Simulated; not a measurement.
## ZnF2 under compression: one row to predict

The cell was found from a structure generator's guess, not taken from experiment.

Level of theory: DFT PBE, scalar-relativistic, plane waves, PAW. Cutoff 420 eV, Γ-centred 6×6×6 mesh (6-atom cell), Gaussian smearing of 0.02 eV, no spin polarisation.

```
Zn F
1.0
     0.00000    4.42869    4.42869
     4.42869    0.00000    4.42869
     4.42869    4.42869    0.00000
Zn F
2 4
Direct
  0.75000 0.75000 0.75000
  0.50000 0.50000 0.50000
  0.62500 0.62500 0.62500
  0.62500 0.12500 0.62500
  0.62500 0.62500 0.12500
  0.12500 0.62500 0.62500
```

The cell was set to several volumes, with shape and atoms relaxed at each where symmetry leaves them free. Pressure is positive in compression, and energies count from the lowest row.

```
row  V (Å³/atom)  P (GPa)  ΔE (meV/atom)  gap on mesh (eV)
  1       25.479     6.71           64.9              4.31
  2       26.348     4.60           34.4              4.33
  3       27.216        ?              ?                 ?
  4       28.085     1.30            3.5              4.33
  5       28.954     0.01            0.0              4.31
  6       29.822    -1.08            2.9              4.27
  7       30.691    -2.00           11.4              4.23
  8       31.849    -3.02           29.7              4.16
```

Task: Find B = −V·ΔP/ΔV from rows 4 and 6 and from rows 1 and 2, and from the two its slope B′ and its value B0 at zero pressure.

Result: Rows 4 and 6 give −(28.085 + 29.822)/2 × (-1.08 − (1.30))/(29.822 − 28.085) = 39.7 GPa at a mean pressure of 0.11 GPa. Rows 1 and 2 give −(25.479 + 26.348)/2 × (4.60 − (6.71))/(26.348 − 25.479) = 62.9 GPa at a mean pressure of 5.65 GPa. So B′ = (62.9 − 39.7)/(5.65 − (0.11)) = 4.19 and B0 = 39.7 − 4.19 × (0.11) = 39.2 GPa. A third-order Birch–Murnaghan fit to all the energies gives B0 = 39.3 GPa and B′ = 4.5.

Task: Estimate the pressure and energy of row 3.

Result: From row 5, V0 = 28.954 × (1 + (0.01)/39.2) = 28.961 Å³/atom. Murnaghan's form P = (B0/B′)·[(V0/V)^B′ − 1] gives (39.2/4.19) × [(28.961/27.216)^4.19 − 1] = 2.78 GPa; the computed pressure is 2.81 GPa, so the estimate is off by -0.03 GPa. The work of compression from row 4, with the mean of the two pressures, gives ΔE = 3.5 + (2.78 + 1.30)/2 × (28.085 − 27.216)/160.2 × 1000 = 14.6 meV/atom (1 eV/Å³ = 160.2 GPa); the computed value is 14.5 meV/atom.

Task: Fit the gap against pressure through the other rows and estimate it at the computed pressure of row 3.

Result: Over the 7 rows the mean pressure is 0.9314 GPa and the mean gap is 4.277 eV. The sums of products of deviations are S_xx = 76.09 and S_xy = 0.9884, so the slope is 0.9884/76.09 = 0.01299 (r = 0.74, rms misfit 0.04 eV). At 2.81 GPa the line gives 4.277 + (0.01299) × (2.81 − 0.9314) = 4.30 eV. The computed value is 4.33 eV, so the line is off by -0.03 eV, no more than the largest miss among the fitted rows (0.07 eV). The rows follow a line poorly: the gap bends, or the lowest transition changes along the series.

Kohn–Sham gaps at this level usually fall short of measured ones. All volumes keep the k mesh of the relaxed cell. A structure relaxed within its symmetry needn't be a true minimum.

Wall-clock times with 6 atoms in the input, where recorded: PBE single point (7 runs), 5 to 7.5 s each; PBE cell relaxation, 21 s. They ran on one thread of Arm Neoverse V1. Launch command: `dft run input.yaml --threads 1 --pin off --max-ram 2560MiB --backend cpu --events-out ev --progress --plain --runs-dir out`. The times give a sense of scale, and aren't a controlled comparison. The hosts were shared, and the program was a development build.
